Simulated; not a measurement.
Single point with r2SCAN, no spin polarisation. Cutoff 500 eV, PAW datasets, 8×8×8 Γ-centred k mesh, fermi-dirac filling (width 0.1 eV).

Computed maps in the lattice plane spanned by b (left to right, 4.42 Å, 13 points from zero) and c (bottom to top, 5.62 Å, 17 points from zero), 67° apart, at height 0.899 along a. The fields are smooth PAW ones with compensation charges, not the true ones near nuclei.

Valence density. Digits on a logarithmic scale: 0 up to 0.03 e/Å³, each further digit a factor of 1.6, 9 from 1.3 e/Å³ up:
```
3323467753233
4433344443334
5544444444444
5655555665555
6665567898655
6666668999976
5555569999996
5555568999997
5444456999998
5433345799997
5434434567886
4446764445555
3368998533444
2369999842233
2259999962222
2237999973222
2224799963222
```

ELF. Ten even steps from '0' (0.03) to '9' (0.86):
```
3310046510023
5542000000245
5565422222456
5556533333356
5556533444346
6556533566424
5666534677643
4566543579753
3444443467754
4311134456654
4200001434443
3004630033333
1039997102222
0049999700111
0029989940001
0007999970000
1001899960011
```

Q: The cell is CaGeAu. Which atoms lie within 0.2 Å of this plane, and where (fractions of b and c)?

A: Au at (0.68, 0.53), Ca at (0.39, 0.11). The whole cell:
```
CELL_PARAMETERS angstrom
-2.20819 3.48131 3.81263
4.41638 0.00000 0.00000
2.20819 3.48131 -3.81263
ATOMIC_POSITIONS crystal
Au 0.89909 0.68259 0.53391
Au 0.46609 0.68259 0.10091
Ge 0.32060 0.01300 0.29460
Ge 0.70540 0.01300 0.67940
Ca 0.30580 0.30580 0.69420
Ca 0.88760 0.38760 0.11240
```

Origin: a known structure type with other elements, at an estimated volume, so it need not be a known compound.

The run behind this (6 atoms in its input) took 3.8 min (wall time) on one thread (processor not recorded). The program was a development build.
